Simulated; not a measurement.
# LiPN2: a short molecular-dynamics run

A trajectory of LiPN2, a slab with 16 atoms that was not relaxed first: 40 steps of 1 fs at constant energy, with velocities drawn for 100 K.

Method: DFT PBE, plane waves, PAW, scalar-relativistic, no spin polarisation.

## 1. Starting point

The cell holds 16 atoms (Li4N8P4): a = 4.694 Å, b = 4.850 Å, c = 20.429 Å, α = 90.00°, β = 90.00°, γ = 62.84°.

Structure file:

```xyz
16
Lattice="4.6936 0.0000 0.0000 2.2141 4.3149 0.0000 0.0000 0.0000 20.4288" Properties=species:S:1:pos:R:3 pbc="T T T"
N     2.1668    3.3287    3.0542
N     4.3967    1.3096    7.2285
N     2.4690    3.7648    0.2868
N     4.8261    1.9984    4.2584
N     5.1942    2.2302    1.2032
N     2.8473    0.2238    4.9554
N     2.5154    0.5190    1.6497
N     2.5147    2.8026    5.6052
P     6.0178    3.5880    1.5753
P     3.7227    1.6273    5.5068
P     1.2584    0.9498    0.5464
P     5.9854    3.2483    4.4626
Li    1.5399    0.3179    3.4696
Li    5.9465    2.9051    7.4231
Li    3.6720    2.1067    2.4862
Li    1.3233    0.1074    6.4335
```

## 2. Dynamics

input.yaml

```yaml
crystal:
  lattice:
    - [4.69357, 0.0, 0.0]
    - [2.214097, 4.314882, 0.0]
    - [0.0, 0.0, 20.428752]
  atoms:
    - { symbol: "N", position: [0.097748, 0.771442, 0.149504] }
    - { symbol: "N", position: [0.793582, 0.30351, 0.353841] }
    - { symbol: "N", position: [0.114445, 0.872517, 0.014037] }
    - { symbol: "N", position: [0.809766, 0.463142, 0.208449] }
    - { symbol: "N", position: [0.862853, 0.516864, 0.058898] }
    - { symbol: "N", position: [0.582179, 0.051867, 0.242572] }
    - { symbol: "N", position: [0.479188, 0.120285, 0.080753] }
    - { symbol: "N", position: [0.22938, 0.649511, 0.274377] }
    - { symbol: P, position: [0.889874, 0.831545, 0.077111] }
    - { symbol: P, position: [0.61524, 0.377146, 0.269563] }
    - { symbol: P, position: [0.164268, 0.220131, 0.026746] }
    - { symbol: P, position: [0.920101, 0.75281, 0.218448] }
    - { symbol: Li, position: [0.293332, 0.073667, 0.169839] }
    - { symbol: Li, position: [0.94933, 0.673285, 0.363363] }
    - { symbol: Li, position: [0.552036, 0.48824, 0.121699] }
    - { symbol: Li, position: [0.270194, 0.024898, 0.314924] }
kpoints:
  mp_grid: { grid: [4, 4, 1] }
magnetization:
  spin_polarized: false
scf:
  occupations: { method: cold, width: 0.15 }
hamiltonian:
  pseudopotentials: { kind: paw }
  xc: pbe
basis:
  ecutwfc: 420
md:
  timestep: 1.0
  n_steps: 40
  ensemble: nve
  temperature: 100.0
  initial_velocities: maxwell_boltzmann
  seed: 197056
```

Started as:

```console
$ dft run input.yaml --threads 2 --pin off --max-ram 2560MiB --backend cpu --events-out ev --progress --plain --runs-dir out
```

Log, cut to the lines that bear on the results:

```text
Warning: md: disabling space-group detection — thermal motion breaks the input geometry's symmetry, so no spatial operation reduces the k-mesh or symmetrises the density; time reversal is kept, so that k and −k are solved as one point where they differ and the mesh holds both, and exact [...]
Warning: RAYON_NUM_THREADS=2 ignored (pool sized by the plan → 2); use --threads N
[...]
Pseudopotentials: kind: paw
Pseudopotential: N, paw, valence charge 5, recommended cutoff 420 eV (normal), N.paw
Pseudopotential: P, paw, valence charge 5, recommended cutoff 420 eV (normal), P.paw
Pseudopotential: Li, paw, valence charge 3, recommended cutoff 420 eV (normal), Li.paw
Functional definition: PBE
[...]
Crystal: 16 atoms, lattice volume = 413.727 Å³
Basis set: ecut = 420 eV, 8069 PW (Γ), exchange–correlation on 64×72×288 points (8 copies of the dense FFT grid, shifted against one another)
Bands: 52, of which v1, the nominal top of the filled ones, is band 36 counted from 1 (35 counted from 0)
Symmetry: 1 space group operations
k-points: 10 of 16 (time reversal used)
[...]
SCF iter   1: F=—  HF=-6918.024316 eV  |F-HF|=—  |Δ(HF+E_count)|=         —  Δρ=1.23e-2  dr2=2.45e0  ethr=1.77e-3  ⟨swp⟩=9.0  Hψ=3140  notcnv=0  defer=57
[...]
md step     0: t =     0.00 fs  T =   100.0 K  F+E_penalty+E_count = -6917.97023932 eV  E_kin = 0.193890 eV  conserved = -6917.77634932 eV  (19 SCF iters)
[...]
md step     1: t =     1.00 fs  T =    92.3 K  F+E_penalty+E_count = -6917.95525874 eV  E_kin = 0.178982 eV  conserved = -6917.77627667 eV  (12 SCF iters)
[...]
SCF iter  12: F=—  HF=-6917.982014 eV  |F-HF|=—  |Δ(HF+E_count)|=   8.58e-8  S|Δr|=    0.00e0  Δρ=2.13e-6  dr2=3.08e-8  ethr=1.01e-10  ⟨swp⟩=2.7  Hψ=764  notcnv=0
```

## 3. The output, continued

Output, continued, cut to the lines that bear on the results:

```text
SCF iter  13: F=-6917.982014 eV  HF=-6917.982014 eV  |F-HF|=6.27e-8  |Δ(HF+E_count)|=   9.91e-8  S|Δr|=    0.00e0  Δρ=1.40e-6  dr2=9.95e-9  ethr=2.22e-11  ⟨swp⟩=5.0  Hψ=1636  notcnv=0
[...]
md step     2: t =     2.00 fs  T =   106.1 K  F+E_penalty+E_count = -6917.98201433 eV  E_kin = 0.205756 eV  conserved = -6917.77625791 eV  (13 SCF iters)
[...]
md step    11: t =    11.00 fs  T =  1003.2 K  F+E_penalty+E_count = -6919.72614723 eV  E_kin = 1.945108 eV  conserved = -6917.78103901 eV  (4 SCF iters)
[...]
md step    20: t =    20.00 fs  T =   931.1 K  F+E_penalty+E_count = -6919.57982975 eV  E_kin = 1.805355 eV  conserved = -6917.77447484 eV  (14 SCF iters)
[...]
md step    29: t =    29.00 fs  T =  1165.8 K  F+E_penalty+E_count = -6920.04238395 eV  E_kin = 2.260322 eV  conserved = -6917.78206226 eV  (6 SCF iters)
[...]
Step filling:    the computed levels leave a gap of 0.5860 eV = 7.6 smearing widths at the electron count; against every level under it full and every level over it empty, smearing changes F+E_penalty+E_count by +7.88e-9 meV and its σ→0 estimate by -1.14e-6 meV
[...]
--- Forces (eV/Å), atoms counted from 1 ---
  atom   1  N      1.31874313    -1.22798565    -0.83042499
  atom   2  N     -3.35972874    -0.60620525    -3.60821909
  atom   3  N     -0.12849618    -0.79481747     2.24002864
  atom   4  N      0.35416887     0.51333507    -0.50366175
  atom   5  N     -1.25438365     0.40433663     0.94138833
  atom   6  N     -0.95101273     0.78437660     1.11243052
  atom   7  N     -0.63699889     0.53553342     0.87743277
  atom   8  N     -1.33318082     0.97211673    -0.73622269
[...]
--- Band table (eV; the first three rows and the last of 10) ---
[...]
--- MD trajectory: 40 steps, t = 0.0 → 40.0 fs ---
  final state: T = 945.2 K   F+E_penalty+E_count = -6919.63464067 eV   E_kin = 1.832719 eV
  conserved energy: peak-to-peak 1.157e-2 eV (7.228e-4 eV/atom) over 40.0 fs
```

Run time: 7 min. Hardware: 2 threads of an Arm CPU, shared host; peak memory 0.89 GiB.

## 4. What the atoms did

The trajectory, every 2 steps (energies from step 0); msd is the mean square displacement from the start, the centre of mass held:

```csv
time (fs),T (K),potential energy change (meV/atom),total energy change (meV/atom),msd Li (Å²),msd N (Å²),msd P (Å²)
0.0,100,0.0,0.00,0.000,0.000,0.000
2.0,106,-0.7,0.01,0.000,0.000,0.000
4.0,198,-11.9,0.00,0.000,0.000,0.000
6.0,371,-32.9,-0.04,0.001,0.001,0.000
8.0,607,-61.6,-0.10,0.002,0.002,0.001
10.0,874,-94.1,-0.21,0.004,0.005,0.002
12.0,1117,-123.6,-0.38,0.006,0.010,0.005
14.0,1259,-141.0,-0.56,0.010,0.017,0.008
16.0,1234,-138.0,-0.58,0.014,0.026,0.012
18.0,1067,-117.5,-0.25,0.019,0.036,0.017
20.0,931,-100.6,0.12,0.025,0.046,0.022
22.0,989,-107.7,-0.06,0.032,0.053,0.027
24.0,1165,-129.5,-0.47,0.041,0.058,0.032
26.0,1268,-142.1,-0.57,0.051,0.061,0.038
28.0,1227,-137.0,-0.44,0.062,0.064,0.044
30.0,1091,-120.4,-0.27,0.075,0.068,0.051
32.0,941,-103.4,-0.14,0.088,0.072,0.059
34.0,847,-92.0,-0.08,0.102,0.075,0.066
36.0,836,-90.7,-0.14,0.115,0.080,0.073
38.0,882,-96.4,-0.21,0.128,0.084,0.079
40.0,945,-104.0,-0.25,0.139,0.089,0.086
```

time (fs), T (K) and a bar:
```
      0.0        100 
      2.0        106 
      3.0        142 #
      5.0        275 #####
      7.0        483 ##########
      9.0        740 ################
     10.0        874 ####################
     12.0       1117 ##########################
     14.0       1259 ##############################
     16.0       1234 #############################
     17.0       1161 ###########################
     19.0        981 #######################
     21.0        934 #####################
     23.0       1075 #########################
     24.0       1165 ###########################
     26.0       1268 ##############################
     28.0       1227 #############################
     30.0       1091 #########################
     31.0       1013 #######################
     33.0        884 ####################
     35.0        832 ###################
     37.0        855 ###################
     38.0        882 ####################
     40.0        945 ######################
```

## 5. Frames from the trajectory

Extended XYZ, with forces in eV/Å:

```xyz
16
Lattice="4.694 0.000 0.000 2.214 4.315 0.000 0.000 0.000 20.429" Properties=species:S:1:pos:R:3:forces:R:3 pbc="T T T" time_fs=7.0 T=483 dE=-0.7432
N     2.162    3.326    3.011   -1.518    1.287    0.259
N     4.389    1.328    7.172   -0.685    1.026   -3.835
N     2.484    3.809    0.308   -0.123    2.267    1.680
N     4.842    1.996    4.248    0.252    0.386    0.933
N     5.192    2.217    1.176    0.425   -0.237   -0.806
N     2.854    0.251    4.941    1.840   -0.189    0.134
N     2.524    0.519    1.627    1.630   -0.770   -0.183
N     2.519    2.799    5.621   -1.096    0.765   -0.190
P     6.019    3.590    1.581   -0.054    1.091   -2.236
P     3.725    1.629    5.513    0.685   -0.478    2.523
P     1.241    0.917    0.571   -0.591   -3.444    2.168
P     5.984    3.241    4.492    0.369   -1.839    0.075
Li    1.508    0.361    3.454   -0.536    0.332    0.144
Li    5.968    2.926    7.426   -0.046   -0.206   -0.391
Li    3.673    2.058    2.492   -0.221   -0.089   -0.079
Li    1.326    0.122    6.422   -0.331    0.099   -0.197
16
Lattice="4.694 0.000 0.000 2.214 4.315 0.000 0.000 0.000 20.429" Properties=species:S:1:pos:R:3:forces:R:3 pbc="T T T" time_fs=13.0 T=1206 dE=-2.1519
N     2.118    3.358    2.977   -0.782    0.801    0.713
N     4.364    1.371    7.024    0.338    0.652   -1.099
N     2.493    3.905    0.370   -0.952   -0.008    0.568
N     4.862    2.004    4.263   -0.263    0.194    0.678
N     5.201    2.197    1.130    0.797    0.355   -0.701
N     2.909    0.270    4.932    0.857   -0.553   -0.035
N     2.573    0.499    1.602    0.561   -0.401   -0.487
N     2.494    2.815    5.630   -0.301    0.272   -0.294
P     6.020    3.605    1.560   -0.558   -0.109   -1.519
P     3.735    1.624    5.548    0.139    0.077    0.508
P     1.220    0.848    0.619    0.841   -0.880    2.584
P     5.987    3.213    4.520    0.127   -0.578   -0.539
Li    1.452    0.415    3.449   -0.259    0.153    0.377
Li    5.984    2.932    7.406   -0.140   -0.248   -0.531
Li    3.662    2.012    2.492   -0.105    0.144    0.113
Li    1.310    0.141    6.402   -0.301    0.128   -0.338
16
Lattice="4.694 0.000 0.000 2.214 4.315 0.000 0.000 0.000 20.429" Properties=species:S:1:pos:R:3:forces:R:3 pbc="T T T" time_fs=20.0 T=931 dE=-1.6096
N     2.044    3.419    2.958    0.151    0.067    0.433
N     4.362    1.437    6.852    4.651   -0.673    8.728
N     2.465    4.003    0.454   -2.670   -4.070   -1.913
N     4.876    2.018    4.299   -0.809   -0.178   -0.321
N     5.236    2.185    1.055    0.950    0.339   -0.522
N     2.996    0.275    4.920   -0.732   -0.500   -0.127
N     2.643    0.466    1.557   -1.773    0.700   -0.884
N     2.459    2.840    5.633    1.045   -0.547   -0.085
P     6.014    3.619    1.518   -0.717   -2.211    0.790
P     3.742    1.622    5.581   -3.559    1.393   -7.969
P     1.213    0.764    0.712    4.343    4.381    2.982
P     5.992    3.173    4.544   -0.450    1.221   -1.120
Li    1.371    0.488    3.468    0.008   -0.109    0.669
Li    5.993    2.924    7.350   -0.296   -0.290   -0.593
Li    3.643    1.967    2.502    0.079    0.339    0.399
Li    1.273    0.170    6.355   -0.220    0.138   -0.466
16
Lattice="4.694 0.000 0.000 2.214 4.315 0.000 0.000 0.000 20.429" Properties=species:S:1:pos:R:3:forces:R:3 pbc="T T T" time_fs=27.0 T=1264 dE=-2.2646
N     1.973    3.482    2.956    0.681   -0.746    0.754
N     4.480    1.491    6.897    0.014    0.352    0.295
N     2.378    3.996    0.477    3.375    0.285   -3.028
N     4.865    2.027    4.324   -0.741   -0.205   -1.445
N     5.301    2.182    0.964    0.127   -0.162    0.224
N     3.058    0.265    4.905   -2.012   -0.014   -0.014
N     2.659    0.454    1.486   -1.188    0.722    0.279
N     2.457    2.848    5.631    1.359   -0.910   -0.625
P     5.996    3.600    1.486   -0.899   -2.872    2.556
P     3.711    1.637    5.527    1.315    0.290    1.610
P     1.258    0.732    0.845   -1.421    1.580    0.020
P     5.991    3.151    4.550   -0.492    1.992   -1.650
Li    1.289    0.552    3.531    0.105   -0.429    0.629
Li    5.982    2.896    7.257   -0.381   -0.265    0.051
Li    3.628    1.944    2.536    0.150    0.346    0.308
Li    1.222    0.208    6.281    0.008    0.037    0.037
16
Lattice="4.694 0.000 0.000 2.214 4.315 0.000 0.000 0.000 20.429" Properties=species:S:1:pos:R:3:forces:R:3 pbc="T T T" time_fs=33.0 T=884 dE=-1.5432
N     1.931    3.517    2.972    0.917   -1.150    0.310
N     4.595    1.542    6.972   -2.621    0.160   -3.515
N     2.371    3.983    0.425    3.300    1.114   -0.253
N     4.837    2.030    4.309   -0.022    0.251   -1.812
N     5.361    2.177    0.890   -0.793   -0.198    0.786
N     3.062    0.256    4.892   -2.183    0.566    0.356
N     2.650    0.460    1.432    3.404   -0.691    1.970
N     2.488    2.832    5.612    0.050   -0.185   -1.365
P     5.973    3.552    1.486    1.385   -0.439    0.571
P     3.693    1.654    5.487    3.557   -0.389    5.529
P     1.283    0.728    0.962   -7.183    0.177   -3.040
P     5.983    3.155    4.537   -0.329    1.399   -1.115
Li    1.225    0.585    3.618    0.253   -0.725    0.408
Li    5.953    2.858    7.179   -0.055    0.021    0.605
Li    3.624    1.943    2.583    0.076    0.223    0.081
Li    1.178    0.243    6.218    0.242   -0.135    0.485
16
Lattice="4.694 0.000 0.000 2.214 4.315 0.000 0.000 0.000 20.429" Properties=species:S:1:pos:R:3:forces:R:3 pbc="T T T" time_fs=40.0 T=945 dE=-1.6644
N     1.910    3.523    2.998    1.319   -1.228   -0.830
N     4.650    1.604    6.955   -3.360   -0.606   -3.608
N     2.456    3.995    0.360   -0.128   -0.795    2.240
N     4.803    2.042    4.240    0.354    0.513   -0.504
N     5.406    2.168    0.829   -1.254    0.404    0.941
N     3.001    0.263    4.890   -0.951    0.784    1.112
N     2.717    0.454    1.423   -0.637    0.536    0.877
N     2.524    2.811    5.552   -1.333    0.972   -0.736
P     5.965    3.492    1.493    3.045    2.182   -1.223
P     3.721    1.669    5.512    3.067   -0.794    3.652
P     1.226    0.723    1.059   -1.040   -1.713   -2.438
P     5.970    3.179    4.507   -0.544    0.422   -0.474
Li    1.168    0.577    3.744    0.554   -0.961   -0.022
Li    5.921    2.819    7.123    0.655    0.597    0.642
Li    3.622    1.955    2.640   -0.200    0.054   -0.210
Li    1.142    0.274    6.174    0.455   -0.367    0.580
```

## 6. Summary of results

```
                             quantity                            value
                               length                 40 steps of 1 fs
     temperature, first and last step                    100 and 945 K
             temperature, second half  mean 1014 K, from 832 to 1268 K
        potential energy, second half     -112 meV/atom from the start
   largest change of the total energy                    0.61 meV/atom
mean square displacement, second half    Li 0.078, N 0.068, P 0.052 Å²
```

**Reading.** The temperature starts at 100 K and averages 1014 K in the second half, where it ranges from 832 to 1268 K; the start was no minimum (force components up to 4.1 eV/Å), and the potential energy that it sheds (112 meV/atom) turns into motion. The total energy strays from its start by at most 0.61 meV/atom, 0.6 % of the mean kinetic energy, so a step of 1 fs is short enough over this time. The farthest move is 0.56 Å against a mean nearest distance of 1.7 Å: a large displacement, and the run is too short to tell whether atoms leave their places. Averages from a run of 40 fs with 16 atoms are rough.
